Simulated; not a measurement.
Si4Ge under compression: one row to predict

The cell was found from a proposed guess, not taken from experiment.

Level of theory: DFT PBE, scalar-relativistic, plane waves, PAW. Cutoff 420 eV, Γ-centred 6×6×6 mesh (10-atom cell), Gaussian smearing of 0.02 eV, no spin polarisation.

```xyz
10
Lattice="-4.3639 4.3639 2.7601 4.3639 -4.3639 2.7601 4.3639 4.3639 -2.7601" Properties=species:S:1:pos:R:3 pbc="T T T"
Si    1.7619    0.8868    1.4093
Si    3.4771    1.7619    0.0293
Si    2.6020   -0.8868    2.7309
Si    0.8868    2.6020    2.7894
Si    5.2506    2.6020    1.3508
Si    1.7619    5.2506   -0.0293
Si   -0.8868    1.7619    4.1109
Si    2.6020    3.4771   -1.3508
Ge    0.0000    4.3639    1.3801
Ge    0.0000    0.0000    0.0000
```

The cell was set to several volumes, with shape and atoms relaxed at each where symmetry leaves them free. Pressure is positive in compression, and energies count from the lowest row.

```tsv
row	V (Å³/atom)	P (GPa)	ΔE (meV/atom)
1	18.502	13.98	98.3
2	19.133	9.60	52.1
3	19.763	?	?
4	20.394	2.70	5.2
5	21.025	0.00	0.0
6	21.656	-2.30	4.6
7	22.286	-4.24	17.6
8	23.127	-6.37	45.6
```

Problem. Find B = −V·ΔP/ΔV from rows 4 and 6 and from rows 1 and 2, and from the two its slope B′ and its value B0 at zero pressure.

Solution. Rows 4 and 6 give −(20.394 + 21.656)/2 × (-2.30 − (2.70))/(21.656 − 20.394) = 83.3 GPa at a mean pressure of 0.20 GPa. Rows 1 and 2 give −(18.502 + 19.133)/2 × (9.60 − (13.98))/(19.133 − 18.502) = 130.6 GPa at a mean pressure of 11.79 GPa. So B′ = (130.6 − 83.3)/(11.79 − (0.20)) = 4.08 and B0 = 83.3 − 4.08 × (0.20) = 82.5 GPa. A third-order Birch–Murnaghan fit to all the energies gives B0 = 82.6 GPa and B′ = 4.4.

Problem. Estimate the pressure and energy of row 3.

Solution. From row 5, V0 = 21.025 × (1 + (0.00)/82.5) = 21.025 Å³/atom. Murnaghan's form P = (B0/B′)·[(V0/V)^B′ − 1] gives (82.5/4.08) × [(21.025/19.763)^4.08 − 1] = 5.81 GPa; the computed pressure is 5.87 GPa, so the estimate is off by -0.06 GPa. The work of compression from row 4, with the mean of the two pressures, gives ΔE = 5.2 + (5.81 + 2.70)/2 × (20.394 − 19.763)/160.2 × 1000 = 22.0 meV/atom (1 eV/Å³ = 160.2 GPa); the computed value is 21.9 meV/atom.

Kohn–Sham gaps at this level usually fall short of measured ones. A band path finds a smaller gap than this mesh does: 0.59 eV. All volumes keep the k mesh of the relaxed cell. A later test with randomly moved atoms came back to the same energy, though modes that don't fit the test's cell weren't probed.

Wall-clock times with 10 atoms in the input, where recorded: PBE cell relaxation (2 runs), 8 to 25 s each; PBE fixed-volume relaxation (7 runs), 14 to 24 s each. They ran on one thread of AMD EPYC 9R45 (Zen 5). Launch command: `dft run input.yaml --threads 1 --pin off --max-ram 2560MiB --backend cpu --events-out ev --progress --plain --runs-dir out`. This isn't a like-for-like benchmark. The hosts were shared, so the times are rough. The program was a development build.
